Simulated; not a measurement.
## Thickness series of a Zr/GaN/Hf junction

Wanted: T(E), the conductance and its decay constant for Zr/GaN/Hf. The lower electrode is Zr hcp(0001), the upper one Hf hcp(0001); the barrier is GaN wurtzite(0001) (whole bilayers). In the first transport cell, after relaxation, the nearest pair of electrode and barrier is Zr–N at 2.12 Å, along the normal, at the lower face and Hf–Ga at 3.00 Å, at a slant, at the upper one. All share a net of side 3.22 Å, which strains the lower electrode by -0.3 %, the upper one by +0.6 % and the barrier by +0.0 %, against typed lattice constants near PBE's. The first steps treat the bulk electrodes alone.

Main program and level: unnamed code; PBE DFT, plane waves, PAW files, in the first sound run; inputs show where later runs differ.

## 1. The structure

Symmetry: P6_3/mmc, No. 194, hexagonal system. The conventional cell has a = 3.220 Å, b = 3.220 Å, c = 5.181 Å, α = 90.00°, β = 90.00°, γ = 120.00°. Zr has 12 Zr at 3.19 to 3.22 Å nearest.

## 2. Layer spacing of the electrode, electrode Zr hcp(0001)

The electrode is held to the junction's net and relaxed along the normal; its spacing is used for the ideal lead layers.

File input.yaml:

```yaml
crystal:
  lattice:
    - [3.22, 0.0, 0.0]
    - [-1.61, 2.7886018002, 0.0]
    - [0.0, 0.0, 5.1812043344]
  atoms:
    - { symbol: Zr, position: [0.0, 0.0, 0.0] }
    - { symbol: Zr, position: [0.3333333333, 0.6666666667, 0.5] }
kpoints:
  mp_grid: { grid: [12, 12, 6] }
scf:
  occupations: { method: fermi_dirac, width: 0.1 }
  max_iter: 150
hamiltonian:
  xc: pbe
relax:
  f_tol: 0.01
  max_steps: 40
  cell: { fix: [a, b, angles] }
```

Command:

```
> dft run input.yaml --threads 4 --pin off --max-ram 12288MiB --backend cpu --events-out ev --progress --plain --runs-dir out
```

Numbers of over 12 decimals in the logs are rounded to 6 here.

What it wrote:

```text
Engine: dft, aarch64-unknown-linux-gnu
Pseudopotentials: kind: paw
Pseudopotential: Zr, paw, valence charge 12, recommended cutoff 420 eV (normal), Zr.paw
Functional definition: PBE
  parameter kappa = 0.804
  parameter beta = 0.066725
  exchange = pbe_x(kappa = kappa, mu = beta*pi^2/3)
  correlation = pbe_c(beta = beta)
Crystal: 2 atoms, lattice volume = 46.524 Å³
Basis set: ecut = 420 eV, 941 PW (Γ), exchange–correlation on 48×48×72 points (8 copies of the dense FFT grid, shifted against one another)
Bands: 16, of which v1, the nominal top of the filled ones, is band 12 counted from 1 (11 counted from 0)
Symmetry: 24 space group operations
Space group: P63/mmc (ITA 194), of the structure as read, at distance tolerance 3.6e-5 Å
k-points: 76 of 864
Non-local potential: Zr, projectors of the file, l = 0: 3, l = 1: 2, l = 2: 2, l = 3: 2
PAW form: soft (Blöchl's): semilocal exchange-correlation on the pseudo side does not see the compensation charge
PAW one-centre angular grid: Zr, 590 points (default); XC on 64 Gauss nodes
Initial density: superposition of atomic densities (neutral atoms: chi_scale 0, normalization atom), corrected by the library's trained network
Initial wavefunctions: pseudopotential atomic-orbital guess
Functional: x = pbe(κ = 0.804, μ = 0.219515), c = pbe(β = 0.066725)
SCF iter   1: F=—  HF=-8367.704411 eV  |F-HF|=—  |Δ(HF+E_count)|=         —  Δρ=2.69e-3  dr2=1.20e-3  ethr=1.77e-3  ⟨swp⟩=4.8  Hψ=5149  notcnv=0
preconditioner: auto → Kerker (q_TF=auto, 2.443 Å⁻¹)  [metal: Δε(μ)=0.008 eV  Ē_g=3.144 eV  σ=0.100 eV  W_gap=0.02  n_scr=10 (ndim 8)  ℏωp=15.4 eV  f_vac=0.000  D(μ)=2.14/eV (n_scr^D=22)]
SCF iter   2: F=—  HF=-8367.703747 eV  |F-HF|=—  |Δ(HF+E_count)|=   6.64e-4  Δρ=1.63e-3  dr2=4.90e-4  ethr=4.98e-6  ⟨swp⟩=2.5  Hψ=2669  notcnv=0
SCF iter   3: F=—  HF=-8367.704090 eV  |F-HF|=—  |Δ(HF+E_count)|=   3.43e-4  Δρ=2.82e-4  dr2=2.45e-5  ethr=2.04e-6  ⟨swp⟩=3.0  Hψ=2196  notcnv=0
SCF iter   4: F=—  HF=-8367.704083 eV  |F-HF|=—  |Δ(HF+E_count)|=   6.94e-6  Δρ=1.08e-4  dr2=4.23e-6  ethr=1.02e-7  ⟨swp⟩=2.5  Hψ=2041  notcnv=0
iter 5 did not close the SCF: its close was put off for the readings that it lacked (scf_convergence_deferred on its scf_iter line)
SCF iter   5: F=-8367.704083 eV  HF=-8367.704083 eV  |F-HF|=1.42e-9  |Δ(HF+E_count)|=   4.11e-7  Δρ=1.47e-5  dr2=6.58e-8  ethr=1.76e-8  ⟨swp⟩=2.9  Hψ=2271  notcnv=0
SCF iter   6: F=-8367.704083 eV  HF=-8367.704083 eV  |F-HF|=1.05e-9  |Δ(HF+E_count)|=   8.85e-9  Δρ=3.24e-6  dr2=3.33e-9  ethr=2.74e-10  ⟨swp⟩=2.0  Hψ=3799  notcnv=0
SCF 1 converged in 6 iterations: F = -8367.704083 eV  dr2 = 3.33e-9
  greatest PAW one-centre occupation: 0.996 electrons in one spin orbital (limit 2), on the Zr atom at site 1 (counted from 0), in its partial waves of l = 0
relax step   1: F+E_penalty+E_count = -8367.70408270 eV  Δ(F+E_penalty+E_count) = +0.000e0 eV  max|allowed force component| = 7.401e-17 eV/Å  Δτ_max = 0.0000 Å  P = +0.576 GPa  Ω = 46.524 Å³  fix = [a, b, alpha, beta, gamma]  reactions: a +0.703, b +0.703 GPa  (6 SCF iters, dr2 threshold 1.00e-7 eV, accepted)
Crystal: 2 atoms, lattice volume = 46.664 Å³
Initial density: handed on by an earlier stage of this run
Initial wavefunctions: those handed on with the density
iter 1 solved again at ethr=1.55e-8 eV; its pass at ethr=3.10e-3 eV (dr2=3.72e-6 eV) is discarded
SCF iter   1: F=—  HF=-8367.704130 eV  |F-HF|=—  |Δ(HF+E_count)|=         —  Δρ=1.33e-4  dr2=6.51e-6  ethr=1.55e-8  ⟨swp⟩=3.0  Hψ=8128  notcnv=0
preconditioner: auto → Kerker (q_TF=auto, 2.442 Å⁻¹)  [metal: Δε(μ)=0.015 eV  Ē_g=3.138 eV  σ=0.100 eV  W_gap=0.04  n_scr=10 (ndim 8)  ℏωp=15.4 eV  f_vac=0.000  D(μ)=2.15/eV (n_scr^D=22)]
SCF iter   2: F=—  HF=-8367.704131 eV  |F-HF|=—  |Δ(HF+E_count)|=   4.37e-7  Δρ=7.85e-5  dr2=2.48e-6  ethr=1.55e-8  ⟨swp⟩=1.2  Hψ=1280  notcnv=0
SCF iter   3: F=-8367.704130 eV  HF=-8367.704130 eV  |F-HF|=4.50e-9  |Δ(HF+E_count)|=   4.42e-7  Δρ=8.36e-6  dr2=3.01e-8  ethr=8.33e-10  ⟨swp⟩=3.0  Hψ=4613  notcnv=0
SCF 2 converged in 3 iterations: F = -8367.704130 eV  dr2 = 3.01e-8
relax step   2: F+E_penalty+E_count = -8367.70413030 eV  Δ(F+E_penalty+E_count) = -4.761e-5 eV  max|allowed force component| = 7.401e-17 eV/Å  Δτ_max = 0.0000 Å  P = +0.277 GPa  Ω = 46.664 Å³  energy of the carried Pulay correction = -1.642e-5 eV  fix = [a, b, alpha, beta, gamma]  reactions: a +0.502, b +0.502 GPa  (3 SCF iters, dr2 threshold 2.00e-7 eV, accepted)
Crystal: 2 atoms, lattice volume = 46.615 Å³
iter 1 solved again at ethr=1.48e-9 eV; its pass at ethr=3.10e-3 eV (dr2=3.55e-7 eV) is discarded
SCF iter   1: F=—  HF=-8367.704162 eV  |F-HF|=—  |Δ(HF+E_count)|=         —  Δρ=4.65e-5  dr2=6.27e-7  ethr=1.48e-9  ⟨swp⟩=3.1  Hψ=8396  notcnv=0
preconditioner: auto → Kerker (q_TF=auto, 2.443 Å⁻¹)  [metal: Δε(μ)=0.013 eV  Ē_g=3.141 eV  σ=0.100 eV  W_gap=0.03  n_scr=10 (ndim 8)  ℏωp=15.4 eV  f_vac=0.000  D(μ)=2.15/eV (n_scr^D=22)]
SCF iter   2: F=—  HF=-8367.704163 eV  |F-HF|=—  |Δ(HF+E_count)|=   3.50e-7  Δρ=2.66e-5  dr2=2.27e-7  ethr=1.48e-9  ⟨swp⟩=1.7  Hψ=1619  notcnv=0
SCF iter   3: F=-8367.704163 eV  HF=-8367.704163 eV  |F-HF|=6.11e-10  |Δ(HF+E_count)|=   2.77e-8  Δρ=2.51e-6  dr2=2.65e-9  ethr=3.08e-10  ⟨swp⟩=3.0  Hψ=4190  notcnv=0
SCF 3 converged in 3 iterations: F = -8367.704163 eV  dr2 = 2.65e-9
relax step   3: F+E_penalty+E_count = -8367.70416261 eV  Δ(F+E_penalty+E_count) = -3.231e-5 eV  max|allowed force component| = 5.089e-17 eV/Å  Δτ_max = 0.0000 Å  P = +0.381 GPa  Ω = 46.615 Å³  energy of the carried Pulay correction = -1.068e-5 eV  fix = [a, b, alpha, beta, gamma]  reactions: a +0.572, b +0.572 GPa  (3 SCF iters, dr2 threshold 7.40e-8 eV, accepted)
Initial wavefunctions: pseudopotential atomic-orbital guess (no wavefunctions were taken with the density)
iter 1 solved again at ethr=5.91e-8 eV; its pass at ethr=3.10e-3 eV (dr2=1.42e-5 eV) is discarded
SCF iter   1: F=—  HF=-8367.704174 eV  |F-HF|=—  |Δ(HF+E_count)|=         —  Δρ=3.50e-6  dr2=2.87e-9  ethr=5.91e-8  ⟨swp⟩=3.5  Hψ=9056  notcnv=0
eigensolver tolerance schedule: the retry pair's looser diagonalisation over-reported the residual by 4951.97 of it (diagonalisation noise at 0.10 of the residual, at the tolerance the schedule requests for it); recorded, not acted on — ethr = c·dr2/N_el stays at c = 1.0e-1
preconditioner: auto → Kerker (q_TF=auto, 2.443 Å⁻¹)  [metal: Δε(μ)=0.012 eV  Ē_g=3.141 eV  σ=0.100 eV  W_gap=0.03  n_scr=10 (ndim 8)  ℏωp=15.4 eV  f_vac=0.000  D(μ)=2.15/eV (n_scr^D=22)]
SCF iter   2: F=—  HF=-8367.704173 eV  |F-HF|=—  |Δ(HF+E_count)|=   6.18e-7  Δρ=2.09e-6  dr2=1.25e-9  ethr=1.19e-11  ⟨swp⟩=2.3  Hψ=2223  notcnv=0
SCF iter   3: F=—  HF=-8367.704173 eV  |F-HF|=—  |Δ(HF+E_count)|=  1.60e-10  Δρ=3.31e-7  dr2=2.62e-11  ethr=5.19e-12  ⟨swp⟩=2.0  Hψ=1768  notcnv=0
SCF iter   4: F=-8367.704173 eV  HF=-8367.704173 eV  |F-HF|=3.64e-12  |Δ(HF+E_count)|=  9.09e-12  Δρ=1.16e-7  dr2=1.51e-12  ethr=1.00e-12  ⟨swp⟩=5.0  Hψ=4693  notcnv=0
SCF 4 converged in 4 iterations: F = -8367.704173 eV  dr2 = 1.51e-12
relax step   4: F+E_penalty+E_count = -8367.70417309 eV  Δ(F+E_penalty+E_count) = -1.048e-5 eV  max|allowed force component| = 9.252e-17 eV/Å  Δτ_max = 0.0000 Å  P = +0.381 GPa  Ω = 46.615 Å³  fix = [a, b, alpha, beta, gamma]  reactions: a +0.572, b +0.572 GPa  stress off target by 8.63e-4 GPa on what of the cell is left free  SCF on the basis re-selected at this cell (its energy is not comparable with the rows above)  (4 SCF iters)
basis re-selected at this cell: Δ(F+E_penalty+E_count) = -1.048e-5 eV, ΔP = +0.000 GPa vs the last step (what re-selecting the basis moved, of the pressure what is left beyond the Pulay correction that the steps carried, after the strain that the cell walked since its last selection, with what the two solves' SCF thresholds leave and, on support functions, any second-order correction that the steps lacked; it is no m [...]
SCF converged after 4 iterations
Free energy (F): -8367.704173 eV
Harris-Foulkes:  -8367.704173 eV  (|F-HF|=3.64e-12)
Internal energy: -8367.631729 eV  (E = F + TS)
E sigma→0 (E₀):  -8367.667951 eV
Entropy (-TS):   -0.072444 eV (-36.222 meV/atom)
Fermi energy:    13.957258 eV
--- Per-component energies (eV) ---
  E_band       = -193.988521
  E_kinetic    = 665.239663
  E_local      = -1254.740218  (includes V_loc(G=0)·N_el)
  E_nonlocal   = 161.083403
  E_hartree    = 388.426189
  E_xc         = -322.894650
  E_vxc        = -381.288891  (∫ρ·V_xc dr)
  E_paw        = -5908.254654  (= ΣΔE_a)
  E_vpaw       = -161.134910  (= ΣTr[D̂ρ^β])
  E_aug_tail   = 0.000049  (compensation charges beyond the density's cutoff)
  E_ewald      = -2096.491510
  E_smearing   = -0.072444  (= −TS)
  E_closure    = -0.000000  (closes the sum)
  Σ components = -8367.704173   (vs F -8367.704173, Δ=0.00e0)
--- Forces (eV/Å), atoms counted from 1 ---
  atom   1  Zr    -0.00000000    -0.00000000     0.00000000
  atom   2  Zr     0.00000000     0.00000000     0.00000000
  max |Σ_I F_I| component: 5.55e-17 eV/Å
--- Stress (GPa, compression-positive) ---
        0.572238       0.000000       0.000000
        0.000000       0.572238       0.000000
        0.000000       0.000000      -0.000863
  P = ⅓ Tr σ = 0.3812 GPa (3.812 kbar)
--- Band table (eV; the first three rows and the last of 76) ---
  k-point 0: bands = [... 8 lower, 8.3408, 10.9553, 14.8700, 14.8700, 14.8993, 15.0607, 15.5338, 15.5338]
  k-point 1: bands = [... 8 lower, 8.5672, 10.9262, 14.6736, 14.7297, 14.7761, 14.7761, 15.3785, 15.3785]
  k-point 2: bands = [... 8 lower, 9.1902, 10.6837, 14.0732, 14.3278, 14.6992, 14.6992, 15.0605, 15.0605]
  k-point 75: bands = [... 8 lower, 12.5588, 12.5588, 12.7273, 12.7273, 13.9552, 13.9552, 15.9985, 15.9985]
--- Relaxed structure (3 steps of the walk, 3 accepted, 1 SCFs on fresh bases) ---
  F+E_penalty+E_count = -8367.70417309 eV   max|allowed force component| = 9.252e-17 eV/Å   (the final SCF, on the basis selected at the relaxed cell)
  cell:  # Å, volume = 46.6148 Å³
    - [3.220000, 0, 0.0]
    - [-1.610000, 2.788602, 0.0]
    - [0.0, 0.0, 5.191362]
  atoms:
    - { symbol: Zr, position: [9.251858539620026e-18, -5.0885221963063406e-17, 0.0] }
    - { symbol: Zr, position: [0.333333, 0.666667, 0.5] }
```

Elapsed: 3.4 s, on 4 threads of Arm Neoverse V1, shared host; peak memory 0.38 GiB.

Relaxation path:

```csv
step,energy less that of the first step (eV),largest force component (eV/Å),pressure (GPa),volume (Å³)
1,0.0000,0.0000,0.58,46.52
2,0.0000,0.0000,0.28,46.66
3,-0.0001,0.0000,0.38,46.61
4*,-0.0001,0.0000,0.38,46.61
```

Relaxation steps marked * repeat the geometry before them on a plane-wave basis chosen anew for their cell, so energy and pressure can jump there.

The run keeps the 24 symmetry operations that it works with, so distortions that break them were not tested.

```csv
"conventional cell, symmetrised",before,after,change
a (Å),3.220,3.220,+0.0 %
b (Å),3.220,3.220,+0.0 %
c (Å),5.181,5.191,+0.2 %
volume (Å³/atom),23.26,23.31,+0.2 %
```

Final coordinates:

```
Zr
1.0
     3.22000    0.00000    0.00000
    -1.61000    2.78860    0.00000
     0.00000    0.00000    5.19136
Zr
2
Direct
  0.00000 0.00000 0.00000
  0.33333 0.66667 0.50000
```

This step gave:

```
free energy  : -8367.7042 eV
Fermi energy : 13.96 eV
pressure     : 0.3812 GPa
```

The cell grew by 0.2 % in volume.

## 3. Layer spacing of the electrode, electrode Hf hcp(0001)

System of this step: Hf. Symmetry: P6_3/mmc, No. 194, hexagonal system. The conventional cell has a = 3.220 Å, b = 3.220 Å, c = 5.028 Å, α = 90.00°, β = 90.00°, γ = 120.00°. Hf has 12 Hf at 3.13 to 3.22 Å nearest.

The electrode is held to the junction's net and relaxed along the normal; its spacing is used for the ideal lead layers.

input.yaml, the sections that differ from step 2:

```yaml
crystal:
  lattice:
    - [3.22, 0.0, 0.0]
    - [-1.61, 2.7886018002, 0.0]
    - [0.0, 0.0, 5.02790625]
  atoms:
    - { symbol: Hf, position: [0.0, 0.0, 0.0] }
    - { symbol: Hf, position: [0.3333333333, 0.6666666667, 0.5] }
# kpoints, scf, hamiltonian, relax: as in step 2
```

What it wrote:

```text
[...]
Crystal: 2 atoms, lattice volume = 45.147 Å³
Basis set: ecut = 420 eV, 881 PW (Γ), exchange–correlation on 48×48×72 points (8 copies of the dense FFT grid, shifted against one another)
Bands: 32, of which v1, the nominal top of the filled ones, is band 26 counted from 1 (25 counted from 0)
Symmetry: 24 space group operations
[...]
k-points: 76 of 864
[...]
SCF iter   1: F=—  HF=-31442.747759 eV  |F-HF|=—  |Δ(HF+E_count)|=         —  Δρ=2.88e-3  dr2=1.82e-3  ethr=1.77e-3  ⟨swp⟩=4.4  Hψ=7965  notcnv=0
[...]
SCF iter   7: F=-31442.748325 eV  HF=-31442.748325 eV  |F-HF|=1.20e-9  |Δ(HF+E_count)|=   1.28e-8  Δρ=3.03e-6  dr2=3.41e-9  ethr=7.96e-11  ⟨swp⟩=4.8  Hψ=9225  notcnv=0
SCF 1 converged in 7 iterations: F = -31442.748325 eV  dr2 = 3.41e-9
[...]
relax step   1: F+E_penalty+E_count = -31442.74832539 eV  Δ(F+E_penalty+E_count) = +0.000e0 eV  max|allowed force component| = 2.035e-16 eV/Å  Δτ_max = 0.0000 Å  P = -0.047 GPa  Ω = 45.147 Å³  fix = [a, b, alpha, beta, gamma]  reactions: a -0.621, b -0.621 GPa  (7 SCF iters, dr2 threshold 1.00e-7 eV, accepted)
Crystal: 2 atoms, lattice volume = 45.607 Å³
Basis set: ecut = 420 eV, 905 PW (Γ), exchange–correlation on 48×48×72 points (8 copies of the dense FFT grid, shifted against one another)
[...]
SCF iter   5: F=-31442.748528 eV  HF=-31442.748528 eV  |F-HF|=2.44e-8  |Δ(HF+E_count)|=   2.31e-7  Δρ=6.91e-6  dr2=2.20e-8  ethr=3.85e-10  ⟨swp⟩=4.7  Hψ=9349  notcnv=0
SCF 2 converged in 5 iterations: F = -31442.748528 eV  dr2 = 2.20e-8
relax step   2: F+E_penalty+E_count = -31442.74852750 eV  Δ(F+E_penalty+E_count) = -2.021e-4 eV  max|allowed force component| = 1.480e-16 eV/Å  Δτ_max = 0.0000 Å  P = -1.143 GPa  Ω = 45.607 Å³  energy of the carried Pulay correction = -1.258e-4 eV  fix = [a, b, alpha, beta, gamma]  reactions: a -1.287, b -1.287 GPa  (5 SCF iters, dr2 threshold 2.00e-7 eV, accepted)
Crystal: 2 atoms, lattice volume = 45.406 Å³
[...]
SCF iter   4: F=-31442.749128 eV  HF=-31442.749128 eV  |F-HF|=7.16e-8  |Δ(HF+E_count)|=   1.50e-7  Δρ=1.73e-5  dr2=9.71e-8  ethr=3.85e-10  ⟨swp⟩=5.0  Hψ=9829  notcnv=0
SCF 3 converged in 4 iterations: F = -31442.749128 eV  dr2 = 9.71e-8
relax step   3: F+E_penalty+E_count = -31442.74912830 eV  Δ(F+E_penalty+E_count) = -6.008e-4 eV  max|allowed force component| = 2.961e-16 eV/Å  Δτ_max = 0.0000 Å  P = -0.671 GPa  Ω = 45.406 Å³  energy of the carried Pulay correction = -7.097e-5 eV  fix = [a, b, alpha, beta, gamma]  reactions: a -1.001, b -1.001 GPa  (4 SCF iters, dr2 threshold 2.00e-7 eV, accepted)
[...]
SCF iter   6: F=-31442.749201 eV  HF=-31442.749201 eV  |F-HF|=1.09e-11  |Δ(HF+E_count)|=  1.09e-11  Δρ=8.98e-8  dr2=4.08e-12  ethr=1.00e-12  ⟨swp⟩=6.5  Hψ=12317  notcnv=0
SCF 4 converged in 6 iterations: F = -31442.749201 eV  dr2 = 4.08e-12
relax step   4: F+E_penalty+E_count = -31442.74920127 eV  Δ(F+E_penalty+E_count) = -7.296e-5 eV  max|allowed force component| = 2.776e-16 eV/Å  Δτ_max = 0.0000 Å  P = -0.671 GPa  Ω = 45.406 Å³  fix = [a, b, alpha, beta, gamma]  reactions: a -1.001, b -1.001 GPa  stress off target by 1.14e-2 GPa on what of the cell is left free  SCF on the basis re-selected at this cell (its energy is not comparable with the rows above)  (6 SCF iters)
[...]
SCF converged after 6 iterations
Free energy (F): -31442.749201 eV
[...]
Internal energy: -31442.692057 eV  (E = F + TS)
E sigma→0 (E₀):  -31442.720629 eV
Entropy (-TS):   -0.057145 eV (-28.572 meV/atom)
Fermi energy:    19.576413 eV
[...]
--- Stress (GPa, compression-positive) ---
       -1.000560       0.000000      -0.000000
        0.000000      -1.000560      -0.000000
       -0.000000      -0.000000      -0.011424
  P = ⅓ Tr σ = -0.6708 GPa (-6.708 kbar)
--- Relaxed structure (3 steps of the walk, 3 accepted, 1 SCFs on fresh bases) ---
[...]
cell:  # Å, volume = 45.4057 Å³
    - [3.220000, 0, 0.0]
    - [-1.610000, 2.788602, 0.0]
    - [0.0, 0.0, 5.056706]
  atoms:
    - { symbol: Hf, position: [9.25185853962003e-18, -5.08852219630634e-17, 0.0] }
    - { symbol: Hf, position: [0.333333, 0.666667, 0.5] }
```

Elapsed: 5.2 s, on 4 threads; peak memory 0.41 GiB.

Relaxation path:

```csv
step,energy less that of the first step (eV),largest force component (eV/Å),pressure (GPa),volume (Å³)
1,0.0000,0.0000,-0.05,45.15
2,-0.0002,0.0000,-1.14,45.61
3,-0.0008,0.0000,-0.67,45.41
4*,-0.0009,0.0000,-0.67,45.41
```

Relaxation steps marked * repeat the geometry before them on a plane-wave basis chosen anew for their cell, so energy and pressure can jump there.

Forces are held to the 24 operations that the run works with; a distortion that breaks them can't arise in this run.

```csv
"conventional cell, symmetrised",before,after,change
a (Å),3.220,3.220,+0.0 %
b (Å),3.220,3.220,+0.0 %
c (Å),5.028,5.057,+0.6 %
volume (Å³/atom),22.57,22.70,+0.6 %
```

The relaxed structure:

```xyz
2
Lattice="3.2200 0.0000 0.0000 -1.6100 2.7886 0.0000 0.0000 0.0000 5.0567" Properties=species:S:1:pos:R:3 pbc="T T T"
Hf    0.0000    0.0000    0.0000
Hf    0.0000    1.8591    2.5284
```

This step gave:

```yaml
free_energy: -31442.7492 eV
fermi_energy: 19.58 eV
pressure: -0.6708 GPa
```

(Continued in part 2 of 6.)

[Logs are printed without paths, hosts, clocks, repeated set-up lines and the standing remarks that a program may print on its own settings, such as how far it seeks lower states.]

[Hosts, paths, dates, database ids (printed as entryN), source tags and the programs' standing remarks are cut or masked in the printed files.]
